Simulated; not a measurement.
These are results of an electronic-structure code, DFT PBE, scalar-relativistic, plane waves, PAW, not measurements. All cells share a 420 eV cutoff and Γ-centred k meshes spaced at most about 0.3 Å⁻¹ (about 0.25 or finer for metals, 2π included). Spin is collinear in cells that carry moments; the others ran without spin or lost their moments.

Each guess is relaxed in cell and atoms at zero pressure, on a coarse mesh first where it starts far from rest and then on a converged one. The steps can't lower the symmetry of the start, but it can rise. Energies are static (0 K, no zero-point motion).

Two unrelaxed guesses for Zn2Si2N:

A.

```xyz
5
Lattice="3.6370 0.0000 0.0000 0.0000 3.6370 0.0000 0.0000 0.0000 5.7456" Properties=species:S:1:pos:R:3 pbc="T T T"
Zn    0.0000    0.0000    1.5232
Zn    0.0000    0.0000    4.2224
Si    0.0000    1.8185    2.8728
Si    1.8185    0.0000    2.8728
N     0.0000    0.0000    0.0000
```

B.

```xyz
5
Lattice="-1.9039 1.9039 4.8846 1.9039 -1.9039 4.8846 1.9039 1.9039 -4.8846" Properties=species:S:1:pos:R:3 pbc="T T T"
Zn    0.0000    1.9038    2.4423
Zn    1.9039    0.0000    2.4423
Si    0.0000    0.0000    5.9995
Si    0.0000    0.0000    3.7697
N     0.0000    0.0000    0.0000
```

Problem. Which guess leads to the lower structure, and by how much?

Solution. A ends lower, by 0.33 eV/atom. A: P4/mmm at 15.2 Å³/atom → P4/mmm at 18.7 Å³/atom; B: I4/mmm at 14.2 Å³/atom → I4/mmm at 15.2 Å³/atom. Counting Si or Zn atoms around N (for each partner element, those within 1.25 times its shortest distance or 1.15 times the sum of covalent radii, where it is the nearest in units of that sum or under 1.3; the shortest distance is added where it is long for a bond), the end of A has N 2 and the end of B has N 8 from 2.6 Å. The end of A holds Si–Si nets (shortest 2.50 Å); the end of B holds Si–Si pairs (shortest 2.29 Å). End of A. Conventional cell: a = 3.540 Å, c = 7.448 Å. Zn has 1 N at 1.80 Å and 4 Si at 2.61 Å; around Si lie 4 Si at 2.50 Å and 4 Zn at 2.61 Å; N has 2 Zn at 1.80 Å. End of B. Conventional cell: a = 3.259 Å, c = 14.284 Å. Zn has 4 Zn at 2.30 Å; around Si lie 1 Si at 2.29 Å and 4 N at 2.57 Å; N has 8 Si at 2.57 Å (long contacts).

Ends held by symmetry can be saddle points. Neither end is the lowest form computed: that has space group P-6m2 (No. 187) and lies 0.56 eV/atom below the better end. Even the lowest of the cells shown lies +0.76 eV/atom against the elements. Another magnetic order may lie lower. Some types were kept out of the candidates beforehand, so the set may lack a known form.
